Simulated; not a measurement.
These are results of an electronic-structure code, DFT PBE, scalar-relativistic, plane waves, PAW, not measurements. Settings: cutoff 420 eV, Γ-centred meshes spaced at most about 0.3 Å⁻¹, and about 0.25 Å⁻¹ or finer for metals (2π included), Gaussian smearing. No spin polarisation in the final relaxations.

Each of these unrelaxed guesses is relaxed in cell and atoms within its symmetry. A guess keeps its type if space group and coordination stay and the shape of the cell changes little (axis ratios within about 15 %, angles within 6°); the volume may change.

1. LiHf2O2

```cif
data_structure
_symmetry_space_group_name_H-M 'P-3m1'
_symmetry_Int_Tables_number 164
_cell_length_a 3.8769
_cell_length_b 3.8769
_cell_length_c 6.4352
_cell_angle_alpha 90.000
_cell_angle_beta 90.000
_cell_angle_gamma 120.000
_cell_volume 83.77
loop_
_atom_site_label
_atom_site_type_symbol
_atom_site_symmetry_multiplicity
_atom_site_Wyckoff_symbol
_atom_site_fract_x
_atom_site_fract_y
_atom_site_fract_z
_atom_site_occupancy
Li1 Li 1 a 0.00000 0.00000 0.00000 1
Hf1 Hf 2 d 0.66667 0.33333 0.37174 1
O1 O 2 d 0.33333 0.66667 0.25784 1
```

2. TiWN2 (collinear spin from parallel moments)

```cif
data_structure
_symmetry_space_group_name_H-M 'P-3m1'
_symmetry_Int_Tables_number 164
_cell_length_a 3.0313
_cell_length_b 3.0313
_cell_length_c 5.5044
_cell_angle_alpha 90.000
_cell_angle_beta 90.000
_cell_angle_gamma 120.000
_cell_volume 43.80
loop_
_atom_site_label
_atom_site_type_symbol
_atom_site_symmetry_multiplicity
_atom_site_Wyckoff_symbol
_atom_site_fract_x
_atom_site_fract_y
_atom_site_fract_z
_atom_site_occupancy
Ti1 Ti 1 a 0.00000 0.00000 0.00000 1
W1 W 1 b 0.00000 0.00000 0.50000 1
N1 N 2 d 0.33333 0.66667 0.23500 1
```

3. Al2BSb3

```cif
data_structure
_symmetry_space_group_name_H-M 'P3m1'
_symmetry_Int_Tables_number 156
_cell_length_a 3.9349
_cell_length_b 3.9349
_cell_length_c 9.6385
_cell_angle_alpha 90.000
_cell_angle_beta 90.000
_cell_angle_gamma 120.000
_cell_volume 129.24
loop_
_atom_site_label
_atom_site_type_symbol
_atom_site_symmetry_multiplicity
_atom_site_Wyckoff_symbol
_atom_site_fract_x
_atom_site_fract_y
_atom_site_fract_z
_atom_site_occupancy
Al1 Al 1 b 0.33333 0.66667 0.00000 1
Al2 Al 1 c 0.66667 0.33333 0.66667 1
B1 B 1 a 0.00000 0.00000 0.33333 1
Sb1 Sb 1 c 0.66667 0.33333 0.91667 1
Sb2 Sb 1 a 0.00000 0.00000 0.58333 1
Sb3 Sb 1 b 0.33333 0.66667 0.25000 1
```

4. BW3

```cif
data_structure
_symmetry_space_group_name_H-M 'Pm-3m'
_symmetry_Int_Tables_number 221
_cell_length_a 3.9758
_cell_length_b 3.9758
_cell_length_c 3.9758
_cell_angle_alpha 90.000
_cell_angle_beta 90.000
_cell_angle_gamma 90.000
_cell_volume 62.85
loop_
_atom_site_label
_atom_site_type_symbol
_atom_site_symmetry_multiplicity
_atom_site_Wyckoff_symbol
_atom_site_fract_x
_atom_site_fract_y
_atom_site_fract_z
_atom_site_occupancy
B1 B 1 a 0.00000 0.00000 0.00000 1
W1 W 3 d 0.50000 0.00000 0.00000 1
```

Question: Which guesses survive the relaxation?

Answer: Guesses 2, 3 and 4 keep their type.

```csv
guess,kept,start group,end group,V start (Å³/atom),V end,"b/a and c/a, end over start",nearest neighbours start,nearest neighbours end
1,no,P-3m1,P-3m1,16.8,16.5,"1.00, 1.42","Hf 4, Li 6, O 4","Hf 4, Li 12, O 4"
2,yes,P-3m1,P-3m1,11.0,9.9,"1.00, 1.09","N 6, Ti 6, W 6","N 6, Ti 6, W 6"
3,yes,P3m1,P3m1,21.5,26.2,"1.00, 1.02","Al 4, B 4, Sb 4","Al 4, B 4, Sb 4"
4,yes,Pm-3m,Pm-3m,15.7,18.0,"1.00, 1.00","B 6, W 2","B 6, W 2"
```

Neighbours count within 15 % of an atom's shortest distance; end groups are read at 0.02 Å (0.05 Å in metals).

Spin–orbit coupling, which can matter for Hf, Sb and W, is left out. In LiHf2O2 P-3m1 an odd number of electrons in the primitive cell allows no gap without spin; a larger cell or a magnetic state could open one. A magnetic state wasn't ruled out in cells without spin, among them BW3 Pm-3m. Cells relaxed within their symmetry can be saddle points.

Cost: 4 of the runs behind this (PBE cell relaxation; inputs of 4 to 6 atoms) took 30 s to 4.5 min of wall time each, on one thread of Arm Neoverse V1 or Arm Neoverse V2. Launch command: `dft run input.yaml --threads 1 --pin off --max-ram 2560MiB --backend cpu --events-out ev --progress --plain --runs-dir out`. The hosts were shared, and the program was a development build.
